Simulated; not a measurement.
Hf3SiO8 on the sites of tetragonal HfO2 (relaxed group Pmm2) (it has left that coordination), relaxed with r2SCAN in a plane-wave code: space group Pmm2 (No. 25), orthorhombic; conventional cell a = 3.392 Å, b = 7.130 Å, c = 5.384 Å, 10.85 Å³ an atom. Hf is surrounded by 7 O at 1.90–2.44 Å; Hf is surrounded by 8 O at 2.00–2.30 Å; O is surrounded by 4 Hf at 2.10–2.30 Å; O is surrounded by 1 Si at 1.70 Å and 3 Hf at 2.27–2.44 Å; O is surrounded by 3 Hf at 2.00–2.30 Å; O is surrounded by 4 Hf at 2.00–2.32 Å; Si is surrounded by 4 O at 1.70–1.81 Å; O is surrounded by 2 Hf at 1.90 Å (further sites aren't listed). The primitive cell holds 12 atoms in 130.19 Å³. Spin-unpolarised throughout. Whether this structure exists isn't addressed.

Computed values: HSE06 (4×2×4) gives a least gap of 4.59 eV, direct. PBEsol's static dielectric constant, on its own cell and averaged over directions, is 40.2.

Q: What is the density?

A: The cell holds 3 Hf, 8 O, 1 Si: M = 3×178.490 + 8×15.999 + 1×28.085 = 691.55 u in V = 130.19 Å³. ρ = 1.66054 × M/V = 1.66054 × 691.55/130.19 = 8.821 g/cm³, for the static r2SCAN lattice.

Q: At what wavelength does absorption set in by HSE06, excitons left aside?

A: λ = 1239.84 eV nm/E: 270 nm for the least gap. That lies in the ultraviolet, so by this gap the crystal is transparent to visible light.

Q: As a gate dielectric 2.5 nm thick, what equivalent oxide thickness and capacitance would it have, with 3.9 for amorphous SiO₂?

A: EOT = t × 3.9/κ = 2.5 × 3.9/40.2 = 0.24 nm; C/A = ε₀κ/t = 8.854 × 40.2/2.5 = 142.4 fF/µm². This takes the ideal crystal's mean κ, without interface layers; the tensor is anisotropic (22.2, 27.4, 71.1), so an oriented film differs.

Spin-orbit coupling is left out, which matters wherever the heavy atoms make up the band edges.

The meshes of the hybrids are coarse, so their gaps aren't converged to the digits shown.

For a response run the program warns that the ground state's bands aren't all converged, so ε∞ carries an extra error.

Wall time of the runs: PBE band structure (12 atoms), 7.9 s; r2SCAN relaxation (12 atoms), 36 s; PBE relaxation (12 atoms), 43 s; HSE06 single point (12 atoms), 47 s; PBEsol phonon run, 1.7 min; PBEsol relaxation (12 atoms), 3.3 min. They ran on one NVIDIA H100 GPU, with 2 threads of AMD EPYC 7R13 (Zen 3). The times give a sense of scale, and aren't a controlled comparison. The hosts were shared, so the times are rough. The program was a development build.
